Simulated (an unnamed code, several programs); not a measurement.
CsI in the rocksalt structure, relaxed with r2SCAN in the unnamed code (plane waves, PAW): the symmetry is Fm-3m (No. 225, cubic); conventional cell a = 7.786 Å, 59.01 Å³ an atom. Cs is surrounded by 6 I at 3.89 Å; I is surrounded by 6 Cs at 3.89 Å. The cell was then scaled with its shape and fractional coordinates held. These are computed values for a spin-unpolarised cell that may be hypothetical; none is a measurement.

```
V (Å³/atom)  E (meV/atom)
     55.469          7.36
     57.239          1.75
     59.010          0.00
     62.550          5.53
```

**Question.** Pass a cubic E = c₀ + c₁u + c₂u² + c₃u³, with u = V − 58.567 Å³, through these points.

**Answer.** c₀ = 0.11, c₁ = -0.484, c₂ = 0.540, c₃ = -0.0192 (meV and Å³).

**Question.** Where is the minimum, and what bulk modulus follows?

**Answer.** dE/du = 0 at u = +0.460, so V₀ = 59.03 Å³. B = V₀ d²E/dV² = 59.03 × (2c₂ + 6c₃u) = 59.03 × 1.026 = 61 meV/Å³, and 1 meV/Å³ is 0.16022 GPa: 10 GPa. A third-order Birch-Murnaghan fit to all five points gives 59.04 Å³ and 10 GPa.

**Question.** Predict the energy and the pressure at the withheld volume, 60.780 Å³.

**Answer.** With u = +2.213: E ≈ 1.48 meV and P = −dE/dV ≈ -0.26 GPa. The run gives 1.44 meV and, from its stress, -0.26 GPa.

Cost: 5 of the runs behind this (r2SCAN single point; inputs of 2 atoms) took 2.5 to 2.8 s of wall time each (median 2.7 s), on 2 threads of Arm Neoverse V2. Launch command: `dft run input.yaml --threads 2 --pin off --max-ram 2764MiB --backend cpu --events-out ev --progress --plain --runs-dir out`. The hosts were shared, so the times are rough. The unnamed code was a development build.
